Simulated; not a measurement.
This is a relaxation of cell and atoms with a plane-wave code on Sr2ZrGeO6 on the sites of the cubic perovskite structure (relaxed group P4/mmm); the level of theory is PBEsol. It starts from the PBE minimum.

```yaml
crystal:
  lattice:
    - [4.0727225853, 0.0, 0.0]
    - [0.0, 4.0727225853, 0.0]
    - [0.0, 0.0, 7.886294664]
  atoms:
    - { symbol: Sr, position: [0.0, 0.0, 0.7317151398] }
    - { symbol: Zr, position: [0.5, 0.5, 0.0] }
    - { symbol: O, position: [0.0, 0.5, 0.0] }
    - { symbol: O, position: [0.5, 0.0, 0.0] }
    - { symbol: O, position: [0.5, 0.5, 0.7327208991] }
    - { symbol: Sr, position: [0.0, 0.0, 0.2682848602] }
    - { symbol: Ge, position: [0.5, 0.5, 0.5] }
    - { symbol: O, position: [0.0, 0.5, 0.5] }
    - { symbol: O, position: [0.5, 0.0, 0.5] }
    - { symbol: O, position: [0.5, 0.5, 0.2672791009] }
kpoints:
  mp_grid: { grid: [6, 6, 4] }
hamiltonian:
  xc: pbesol
scf:
  occupations: { method: fermi_dirac, width: 0.02 }
relax:
  f_tol: 0.005
  cell: {}
```

The trajectory has 8 recorded frames, each with fractional positions and then forces in eV/Å along x, y and z. Some frames, the last among them, repeat a geometry solved again on a basis re-selected at its cell; pressure is positive in compression.

Step 1: energy 0.0 meV/atom from step 1, largest force component 0.057 eV/Å, pressure -5.36 GPa; a = 4.073 Å, b = 4.073 Å, c = 7.886 Å, α = 90.00°, β = 90.00°, γ = 90.00°
```
Sr 0.0000 0.0000 0.7317     0.000   0.000  -0.049
Zr 0.5000 0.5000 0.0000     0.000   0.000   0.000
O  0.0000 0.5000 0.0000     0.000   0.000   0.000
O  0.5000 0.0000 0.0000     0.000   0.000   0.000
O  0.5000 0.5000 0.7327     0.000   0.000  -0.057
Sr 0.0000 0.0000 0.2683     0.000   0.000   0.049
Ge 0.5000 0.5000 0.5000     0.000   0.000   0.000
O  0.0000 0.5000 0.5000     0.000   0.000   0.000
O  0.5000 0.0000 0.5000     0.000   0.000   0.000
O  0.5000 0.5000 0.2673     0.000   0.000   0.057
```

Step 2: energy -8.5 meV/atom from step 1, largest force component 0.373 eV/Å, pressure +0.75 GPa; a = 4.022 Å, b = 4.022 Å, c = 7.790 Å, α = 90.00°, β = 90.00°, γ = 90.00°
```
Sr 0.0000 0.0000 0.7309     0.000   0.000   0.169
Zr 0.5000 0.5000 0.0000     0.000   0.000   0.000
O  0.0000 0.5000 0.0000     0.000   0.000   0.000
O  0.5000 0.0000 0.0000     0.000   0.000   0.000
O  0.5000 0.5000 0.7339     0.000   0.000  -0.373
Sr 0.0000 0.0000 0.2691     0.000   0.000  -0.169
Ge 0.5000 0.5000 0.5000     0.000   0.000   0.000
O  0.0000 0.5000 0.5000     0.000   0.000   0.000
O  0.5000 0.0000 0.5000     0.000   0.000   0.000
O  0.5000 0.5000 0.2661     0.000   0.000   0.373
```

Problem. How does the relaxation go on, and where does it end?

Solution.
Step 3 (rejected): energy -8.3 meV/atom from step 1, largest force component 0.256 eV/Å, pressure +0.16 GPa; a = 4.025 Å, b = 4.025 Å, c = 7.797 Å, α = 90.00°, β = 90.00°, γ = 90.00°
```
Sr 0.0000 0.0000 0.7356     0.000   0.000  -0.256
Zr 0.5000 0.5000 0.0000     0.000   0.000   0.000
O  0.0000 0.5000 0.0000     0.000   0.000   0.000
O  0.5000 0.0000 0.0000     0.000   0.000   0.000
O  0.5000 0.5000 0.7330     0.000   0.000   0.097
Sr 0.0000 0.0000 0.2644     0.000   0.000   0.256
Ge 0.5000 0.5000 0.5000     0.000   0.000   0.000
O  0.0000 0.5000 0.5000     0.000   0.000   0.000
O  0.5000 0.0000 0.5000     0.000   0.000   0.000
O  0.5000 0.5000 0.2670     0.000   0.000  -0.097
```

Step 4: energy -8.9 meV/atom from step 1, largest force component 0.065 eV/Å, pressure -0.08 GPa; a = 4.028 Å, b = 4.028 Å, c = 7.801 Å, α = 90.00°, β = 90.00°, γ = 90.00°
```
Sr 0.0000 0.0000 0.7325     0.000   0.000  -0.012
Zr 0.5000 0.5000 0.0000     0.000   0.000   0.000
O  0.0000 0.5000 0.0000     0.000   0.000   0.000
O  0.5000 0.0000 0.0000     0.000   0.000   0.000
O  0.5000 0.5000 0.7330     0.000   0.000  -0.065
Sr 0.0000 0.0000 0.2675     0.000   0.000   0.012
Ge 0.5000 0.5000 0.5000     0.000   0.000   0.000
O  0.0000 0.5000 0.5000     0.000   0.000   0.000
O  0.5000 0.0000 0.5000     0.000   0.000   0.000
O  0.5000 0.5000 0.2670     0.000   0.000   0.065
```

Step 5: energy -8.9 meV/atom from step 1, largest force component 0.001 eV/Å, pressure 0.00 GPa; a = 4.028 Å, b = 4.028 Å, c = 7.799 Å, α = 90.00°, β = 90.00°, γ = 90.00°
```
Sr 0.0000 0.0000 0.7322     0.000   0.000   0.000
Zr 0.5000 0.5000 0.0000     0.000   0.000   0.000
O  0.0000 0.5000 0.0000     0.000   0.000   0.000
O  0.5000 0.0000 0.0000     0.000   0.000   0.000
O  0.5000 0.5000 0.7328     0.000   0.000  -0.001
Sr 0.0000 0.0000 0.2678     0.000   0.000   0.000
Ge 0.5000 0.5000 0.5000     0.000   0.000   0.000
O  0.0000 0.5000 0.5000     0.000   0.000   0.000
O  0.5000 0.0000 0.5000     0.000   0.000   0.000
O  0.5000 0.5000 0.2672     0.000   0.000   0.001
```

Step 6: energy -7.6 meV/atom from step 1, largest force component 0.001 eV/Å, pressure -0.19 GPa; a = 4.028 Å, b = 4.028 Å, c = 7.799 Å, α = 90.00°, β = 90.00°, γ = 90.00°
```
Sr 0.0000 0.0000 0.7322     0.000   0.000   0.001
Zr 0.5000 0.5000 0.0000     0.000   0.000   0.000
O  0.0000 0.5000 0.0000     0.000   0.000   0.000
O  0.5000 0.0000 0.0000     0.000   0.000   0.000
O  0.5000 0.5000 0.7328     0.000   0.000  -0.001
Sr 0.0000 0.0000 0.2678     0.000   0.000  -0.001
Ge 0.5000 0.5000 0.5000     0.000   0.000   0.000
O  0.0000 0.5000 0.5000     0.000   0.000   0.000
O  0.5000 0.0000 0.5000     0.000   0.000   0.000
O  0.5000 0.5000 0.2672     0.000   0.000   0.001
```

Step 7: energy -7.6 meV/atom from step 1, largest force component 0.001 eV/Å, pressure 0.00 GPa; a = 4.027 Å, b = 4.027 Å, c = 7.796 Å, α = 90.00°, β = 90.00°, γ = 90.00°
```
Sr 0.0000 0.0000 0.7323     0.000   0.000  -0.001
Zr 0.5000 0.5000 0.0000     0.000   0.000   0.000
O  0.0000 0.5000 0.0000     0.000   0.000   0.000
O  0.5000 0.0000 0.0000     0.000   0.000   0.000
O  0.5000 0.5000 0.7328     0.000   0.000   0.000
Sr 0.0000 0.0000 0.2677     0.000   0.000   0.001
Ge 0.5000 0.5000 0.5000     0.000   0.000   0.000
O  0.0000 0.5000 0.5000     0.000   0.000   0.000
O  0.5000 0.0000 0.5000     0.000   0.000   0.000
O  0.5000 0.5000 0.2672     0.000   0.000   0.000
```

Step 8: energy -7.5 meV/atom from step 1, largest force component 0.001 eV/Å, pressure 0.00 GPa; a = 4.027 Å, b = 4.027 Å, c = 7.796 Å, α = 90.00°, β = 90.00°, γ = 90.00°
```
Sr 0.0000 0.0000 0.7323     0.000   0.000  -0.001
Zr 0.5000 0.5000 0.0000     0.000   0.000   0.000
O  0.0000 0.5000 0.0000     0.000   0.000   0.000
O  0.5000 0.0000 0.0000     0.000   0.000   0.000
O  0.5000 0.5000 0.7328     0.000   0.000   0.000
Sr 0.0000 0.0000 0.2677     0.000   0.000   0.001
Ge 0.5000 0.5000 0.5000     0.000   0.000   0.000
O  0.0000 0.5000 0.5000     0.000   0.000   0.000
O  0.5000 0.0000 0.5000     0.000   0.000   0.000
O  0.5000 0.5000 0.2672     0.000   0.000   0.000
```

In 6 steps the volume changed by -3.4 %; between the first SCF and the last, each on a basis chosen for its cell, the energy fell by 7.5 meV an atom. At the end: it is tetragonal, P4/mmm (No. 123); conventional cell a = 4.027 Å, c = 7.796 Å, 12.64 Å³ an atom. Sr has 12 O at 2.71–2.90 Å; Zr has 6 O at 2.01–2.08 Å; O has 2 Zr at 2.01 Å and 4 Sr at 2.90 Å; O has 1 Ge at 1.81 Å and 1 Zr at 2.08 Å and 4 Sr at 2.85 Å; Ge has 6 O at 1.81–2.01 Å; O has 2 Ge at 2.01 Å and 4 Sr at 2.71 Å.

Run as `dft run input.yaml --threads 4 --pin off --max-ram 6451MiB --backend cpu --events-out ev --progress --plain --runs-dir out`. It took 21 s on 4 threads of Intel(R) Xeon(R) Platinum 8488C (Sapphire Rapids), on a shared host; peak host memory 0.67 GiB.

Spin-unpolarised throughout. Whether this structure exists isn't addressed.
